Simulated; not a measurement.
This TaGe₃W₄ structure is the end of a relaxation. The cell was found from a proposed guess, not taken from experiment.

Theory: DFT PBE, scalar-relativistic, plane waves, PAW. Cutoff 420 eV, Γ-centred mesh, Gaussian smearing, no spin polarisation.

```cif
data_structure
_symmetry_space_group_name_H-M 'P 1'
_symmetry_Int_Tables_number 1
_cell_length_a 3.2929
_cell_length_b 3.2929
_cell_length_c 11.7924
_cell_angle_alpha 90.000
_cell_angle_beta 90.000
_cell_angle_gamma 90.000
_cell_volume 127.87
loop_
_atom_site_label
_atom_site_type_symbol
_atom_site_fract_x
_atom_site_fract_y
_atom_site_fract_z
_atom_site_occupancy
Ta1 Ta 0.00000 0.00000 0.00000 1
Ge1 Ge 0.50000 0.50000 0.87020 1
Ge2 Ge 0.50000 0.50000 0.12980 1
Ge3 Ge 0.00000 0.00000 0.50000 1
W1 W 0.00000 0.00000 0.74543 1
W2 W 0.00000 0.00000 0.25457 1
W3 W 0.50000 0.50000 0.62706 1
W4 W 0.50000 0.50000 0.37294 1
```

Formation energies are uncorrected and refer to the elements' standard structures at the same level.

Task: Find its symmetry and describe it.

Result: P4/mmm (No. 123). Conventional cell: a = 3.293 Å, c = 11.792 Å. Ta is surrounded by 8 Ge at 2.79 Å, 2 W at 3.00 Å and 4 Ta at 3.29 Å; Ge on a site of symmetry 4mm has 5 W at 2.75–2.87 Å, 4 Ta at 2.79 Å, 1 Ge at 3.06 Å and 4 Ge at 3.29 Å; around Ge on a site of symmetry 4/mmm lie 10 W at 2.77–2.89 Å and 4 Ge at 3.29 Å; around W on its first site lie 4 W at 2.71 Å, 5 Ge at 2.75–2.89 Å, 1 Ta at 3.00 Å and 4 W at 3.29 Å; 1 more site not described.

Task: What is its formation energy per atom?

Result: +0.23 eV/atom. The separate elements lie lower, so it is unstable against them.

Task: Is it a metal?

Result: Yes, bands cross the Fermi level on the 10×10×4 mesh.

The last run used a 10×10×4 mesh (in the run's order of axes) for its 8-atom cell and Gaussian smearing of 0.10 eV. Spin–orbit coupling, which can matter for Ta and W, is left out. Symmetry constrained the relaxation, so the result can be a saddle point. Another cell of the same search, in I4/mcm, lies 120 meV/atom lower, so this cell isn't the stable form at this level.

Cost: 3 of the runs behind this (PBE cell relaxation; inputs of 8 to 16 atoms) took 42 s to 12 min of wall time each, on one thread of Arm Neoverse V2. Launch command: `dft run input.yaml --threads 1 --pin off --max-ram 2560MiB --backend cpu --events-out ev --progress --plain --runs-dir out`. The hosts were shared, so the times are rough. The program was a development build.
